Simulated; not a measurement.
Theory: DFT PBE, scalar-relativistic, plane waves, PAW. All cells share a 420 eV cutoff and Γ-centred k meshes spaced at most about 0.3 Å⁻¹ (about 0.25 or finer for metals, 2π included). No spin polarisation.

All energies are static (0 K, no zero-point motion).

Two forms of GaSbTeSe2 were relaxed alike.

A.

```
Ga Sb Te Se
1.0
    -2.77020    2.77020    4.53093
     2.77020   -2.77020    4.53093
     2.77020    2.77020   -4.53093
Ga Sb Te Se
1 1 1 2
Direct
  0.25000 0.75000 0.50000
  0.00000 0.00000 0.00000
  0.75000 0.25000 0.50000
  0.67968 0.67968 0.00000
  0.32032 0.32032 0.00000
```

B.

```
Ga Sb Te Se
1.0
     4.64204    0.00000    0.00000
    -2.32102    4.02012    0.00000
     0.00000    0.00000    9.10207
Ga Sb Te Se
1 1 1 2
Direct
  0.66667 0.33333 0.50000
  0.00000 0.00000 0.00000
  0.33333 0.66667 0.50000
  0.33333 0.66667 0.83428
  0.33333 0.66667 0.16572
```

Problem. Which form is favoured at zero pressure, and by what margin per atom?

Solution. They are level within the accuracy (under 1 meV/atom apart). A has space group I-4m2 (No. 119), 27.8 Å³/atom and no gap on its mesh; B has space group P-6m2 (No. 187), 34.0 Å³/atom and no gap. Counting Se or Te atoms around Ga and Sb (for each partner element, those within 1.25 times its shortest distance or 1.15 times the sum of covalent radii, where it is the nearest in units of that sum or under 1.3; a plus sign parts groups by distance over the sum of covalent radii; the shortest distance is added where it exceeds 1.18 times the sum of covalent radii), A has Ga 4, Sb 2+4 and B has Ga 3, Sb 6 from 3.1 Å. Even the lower one lies +0.17 eV/atom against the reference forms of the elements (uncorrected), so neither is stable at this level. In A, around Ga lie 4 Se at 2.84 Å; Sb has 2 Se at 2.90 Å, 4 Ga at 3.58 Å and 4 Te at 3.58 Å; around Te lie 4 Se at 2.84 Å; Se has 2 Te at 2.84 Å, 2 Ga at 2.84 Å, 1 Sb at 2.90 Å and 1 Se at 3.26 Å. In B, around Ga lie 3 Te at 2.68 Å; Sb is surrounded by 6 Se at 3.08 Å; around Te lie 3 Ga at 2.68 Å and 2 Se at 3.04 Å; Se is surrounded by 1 Se at 3.02 Å, 1 Te at 3.04 Å and 3 Sb at 3.08 Å. Both come from invented guesses. The lowest form computed isn't among them: it has space group P3m1 (No. 156), 31.2 Å³/atom and lies 0.49 eV/atom below the best shown.

The k mesh leaves some 4 meV/atom of noise in the energy of each metallic cell. Spin–orbit coupling, which can matter for Sb and Te, is left out. The zero gap of I-4m2 may come from the functional, which often closes small gaps. Cells relaxed within their symmetry can be saddle points. Some types were kept out of the candidates beforehand, so the set may lack a known form.
